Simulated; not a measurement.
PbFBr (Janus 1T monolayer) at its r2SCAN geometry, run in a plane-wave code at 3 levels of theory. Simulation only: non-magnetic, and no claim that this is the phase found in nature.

The LDA input:
```yaml
crystal:
  lattice:
    - [4.1367090526, 0.0, 0.0]
    - [-2.0683545263, 3.5824951277, 0.0]
    - [0.0, 0.0, 29.3377413424]
  atoms:
    - { symbol: Pb, position: [0.0, 0.0, 0.3191066596] }
    - { symbol: F, position: [0.3333333333, 0.6666666667, 0.344778158] }
    - { symbol: Br, position: [0.6666666667, 0.3333333333, 0.2564314291] }
  periodic: [true, true, false]
kpoints:
  mp_grid: { grid: [12, 12, 1] }
  band_path:
    path:
      - [0.0, 0.0, 0.0]
      - [0.5, 0.0, 0.0]
      - [0.3333333333, 0.3333333333, 0.0]
      - [0.05, 0.0, 0.0]
    npoints: 1
hamiltonian:
  xc: lda
scf:
  occupations: { method: fixed }
  n_extra_bands: 4
output:
  forces: true
  stress: true
  eigenvalues: true
```

Main results, then, where recorded, the levels near the gap in eV from the Fermi energy (columns number the bands from 0), one row a point of the path (Γ, M, K, Γ–M (0.10)):
```
Crystal: 3 atoms, lattice volume = 434.778 Å³
Symmetry: 6 space group operations
Space group: P3m1 (ITA 156)
```
```
Basis set: ecut = 420 eV, 8367 PW (Γ)
k-points: 19 of 144 (time reversal used)
SCF converged after 8 iterations
Free energy (F): -15091.472593 eV
Fermi energy:    -7.177657 eV
--- Forces (eV/Å), atoms counted from 1 ---
  atom   1  Pb      0.00000      0.00000    -0.15090
  atom   2  F       0.00000      0.00000    -0.17616
  atom   3  Br      0.00000      0.00000      0.32689
--- 2D stress c σ (N/m, compression-positive) ---
       -1.743198       0.000000       0.000000
        0.000000      -1.743198       0.000000
        0.000000       0.000000       0.000000
  P = ½ c Tr σ = -1.7432 N/m
```
```tsv
band_10	band_11	band_12	band_13	band_14	band_15	band_16
-2.104	-0.273	-0.206	-0.206	3.327	5.942	5.942
-2.015	-0.934	-0.534	-0.344	4.097	4.929	6.503
-2.231	-1.196	-0.736	0.000	4.893	5.103	5.492
-2.082	-0.366	-0.215	-0.160	3.383	5.820	5.961
```

With LDA the valence top lies at K and the conduction bottom at Γ, 3.33 eV higher; the smallest vertical gap, at Γ, is 3.53 eV.

Q: In the first input these blocks are replaced (the band path and keys that only write files left aside):
```yaml
kpoints:
  mp_grid: { grid: [6, 6, 1] }
hamiltonian:
  xc: hse06
```
What comes out?

A:
```
Basis set: ecut = 420 eV, 8367 PW (Γ)
k-points: 7 of 36 (time reversal used)
Exchange kernel: α = 0.2500, screened, ω = 0.2079 Å⁻¹, Wigner–Seitz truncation, v(0) = 1046.8391 eV·Å³, q-mesh 6×6×1
hybrid outer 1: dexx = +8.946e-3 eV, tail = 2.25e-5 eV
hybrid outer 2: dexx = +2.163e-7 eV, tail = 7.39e-9 eV, Δε = 4.10e-3 eV, ΔF = 5.80e-3 eV/Å
hybrid SCF converged: 2 outer / 14 inner (+3 warm-up)
Free energy (F): -15505.076683 eV
Fermi energy:    -7.571506 eV
--- Forces (eV/Å), atoms counted from 1 ---
  atom   1  Pb      0.00000      0.00000    -0.08141
  atom   2  F       0.00000      0.00000      0.05546
  atom   3  Br      0.00000      0.00000      0.02623
--- 2D stress c σ (N/m, compression-positive) ---
        0.187253       0.000000       0.000000
        0.000000       0.187253       0.000000
        0.000000       0.000000       0.000000
  P = ½ c Tr σ = 0.1873 N/m
```
```tsv
band_10	band_11	band_12	band_13	band_14	band_15	band_16
-2.866	-0.320	-0.320	-0.265	4.427	6.808	7.220
-2.678	-1.139	-0.692	-0.356	5.252	6.039	7.803
-2.694	-1.451	-0.948	-0.008	6.076	6.232	6.712
-2.839	-0.448	-0.330	-0.183	4.477	6.828	7.105
```
The HSE06 gap is indirect, 4.43 eV (K–Γ (0.50 of the way from K) to Γ), below the direct gap of 4.66 eV at Γ–M (0.10 of the way from Γ). The mean stress, +0.2 N/m, is small, and the program warns that its thresholds are loose for a hybrid's stress.

Q: In the first input these blocks are replaced (the band path and keys that only write files left aside):
```yaml
kpoints:
  mp_grid: { grid: [6, 6, 1] }
hamiltonian:
  xc: hse06
scf:
  occupations: { method: fixed }
  n_extra_bands: 8
magnetization:
  noncollinear: true
  spin_orbit: true
output:
  eigenvalues: true
```
What comes out?

A:
```
Basis set: ecut = 420 eV, 8367 PW (Γ)
k-points: 7 of 36 (time reversal used)
Exchange kernel: α = 0.2500, screened, ω = 0.2079 Å⁻¹, Wigner–Seitz truncation, v(0) = 1046.8391 eV·Å³, q-mesh 6×6×1
hybrid outer 1: dexx = +9.647e-3 eV, tail = 3.30e-5 eV
hybrid outer 2: dexx = +4.173e-7 eV, tail = 2.27e-8 eV, Δε = 4.31e-3 eV
hybrid SCF converged: 2 outer / 10 inner (+6 warm-up)
Free energy (F): -15514.752688 eV
Fermi energy:    -7.475223 eV
```
```tsv
band_20	band_21	band_22	band_23	band_24	band_25	band_26	band_27	band_28	band_29	band_30	band_31	band_32	band_33
-2.923	-2.923	-0.854	-0.854	-0.276	-0.276	-0.235	-0.235	3.992	3.992	6.337	6.337	6.855	6.855
-2.763	-2.763	-1.361	-1.361	-0.822	-0.822	-0.411	-0.411	4.686	4.686	6.040	6.040	7.769	7.769
-2.832	-2.775	-1.752	-1.502	-1.128	-1.024	-0.172	-0.024	4.830	5.427	6.427	6.596	6.734	6.933
-2.901	-2.891	-0.944	-0.810	-0.403	-0.328	-0.221	-0.139	3.977	4.102	6.245	6.399	6.855	6.901
```
The HSE06+SOC gap is indirect, 3.98 eV (K–Γ (0.50 of the way from K) to Γ–M (0.10 of the way from Γ)), below the direct gap of 4.11 eV at Γ–M (0.33 of the way from Γ).

Small level splittings and stresses of the hybrids carry the error of their coarser meshes.

Totals of different functionals, or with and without spin-orbit coupling, can't be compared.

Only the levels marked +SOC include spin-orbit coupling.

For some runs the program warns that the potential is rough where the density is thin, which bears on empty states near the vacuum.

Timing: 6 timed runs behind this (inputs of 3 atoms) took 4.5 s to 11 min of wall time each (median 27 s), on 4 threads of Arm Neoverse V2. For example: LDA single point, 4.5 s; r2SCAN relaxation, 20 s; HSE06 single point, 2.9 min. Launch command: `dft run input.yaml --threads 4 --pin off --max-ram 5529MiB --backend cpu --events-out ev --progress --plain --runs-dir out`. This isn't a like-for-like benchmark. The hosts were shared, so the times are rough. The program was a development build.
